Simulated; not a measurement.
Trial structures of B2N: starts and ends

Computed with DFT PBE, scalar-relativistic, plane waves, PAW. All cells share a 420 eV cutoff and Γ-centred k meshes spaced about 0.3 Å⁻¹ or finer (0.25 for metals, 2π included). No spin polarisation in the final relaxations.

Each guess was relaxed in cell and atoms at zero pressure, within the symmetry of its start. All energies are static (0 K, no zero-point motion). Coordination counts N atoms around B (those within 1.25 times the shortest such distance or 1.15 times the sum of covalent radii; the shortest distance is added where it is long for a bond; a slash parts the counts of unlike sites).

```csv
guess,made from,start group,V start (Å³/atom),end group,V end (Å³/atom),coordination at the end,gap on mesh (eV),E over the lowest end (meV/atom)
1,a cell proposed by chemical analogy,P-3m1,7.4,?,?,?,?,?
2,a cell proposed by chemical analogy,Amm2,9.0,Amm2,10.4,B 1/2/3/4 from 2.7 Å,0,0
3,a cell proposed by chemical analogy,Fmmm,9.0,Fmmm,9.6,B 1/2,0,30
4,a cell proposed by chemical analogy,Cmmm,9.0,Cmmm,11.5,B 1/2,0,29
```

Guess 1 as it starts:

```xyz
6
Lattice="2.7278 0.0000 0.0000 -1.3639 2.3623 0.0000 0.0000 0.0000 6.8715" Properties=species:S:1:pos:R:3 pbc="T T T"
B     0.0000    0.0000    6.0126
B     0.0000    0.0000    0.8589
B     0.0000    1.5749    3.7223
B     1.3639    0.7874    3.1492
N     0.0000    1.5749    5.4402
N     1.3639    0.7874    1.4313
```

Q: Predict the end of this guess and its energy over the lowest end.

A: It ends in space group P-3m1 (No. 164), with a = 2.582 Å, c = 6.853 Å, 6.6 Å³/atom and no gap. It lies 46 meV/atom over the lowest end, above guess 3 and so the highest of the set. Counting N atoms around B, this end has B 1/3 and the lowest (guess 2) has B 1/2/3/4 from 2.7 Å. This end holds B–B nets (shortest 1.75 Å); the lowest (guess 2) holds B–B chains (shortest 1.69 Å).

```
B N
1.0
     2.58227    0.00000    0.00000
    -1.29114    2.23631    0.00000
     0.00000    0.00000    6.85258
B N
4 2
Direct
  0.00000 0.00000 0.87267
  0.00000 0.00000 0.12733
  0.33333 0.66667 0.57244
  0.66667 0.33333 0.42756
  0.33333 0.66667 0.78697
  0.66667 0.33333 0.21303
```

Formation energies are uncorrected and refer to the elements' standard structures at the same level (N₂ as a molecule).

Q: Is the lowest end bound against the elements?

A: Yes: its formation energy is −0.47 eV/atom. A negative formation energy is needed for stability but isn't enough: competing phases decide.

The k mesh leaves some 4 meV/atom of noise in the energy of each metallic cell. No dispersion correction is applied, so the spacing and binding between layers, chains or molecules are poorly described (Amm2, Cmmm, Fmmm), and this can change margins and order among such cells. A magnetic state wasn't ruled out in cells without spin, among them P-3m1. With atoms moved at random, Amm2 (by 69 meV/atom) and Cmmm (by 5 meV/atom) fell into a lower structure; Fmmm came back. Without a clear test, and held by symmetry: P-3m1. A lower structure may well exist outside this small set. Some types were kept out of the candidates beforehand, so the set may lack a known form.

Timing: 8 of the runs behind this (PBE cell relaxation; inputs of 6 atoms) took 4 to 82 s of wall time each (median 12 s), on one thread of AMD EPYC 9R45 (Zen 5). Launch command: `dft run input.yaml --threads 1 --pin off --max-ram 2560MiB --backend cpu --events-out ev --progress --plain --runs-dir out`. The hosts were shared, and the program was a development build.
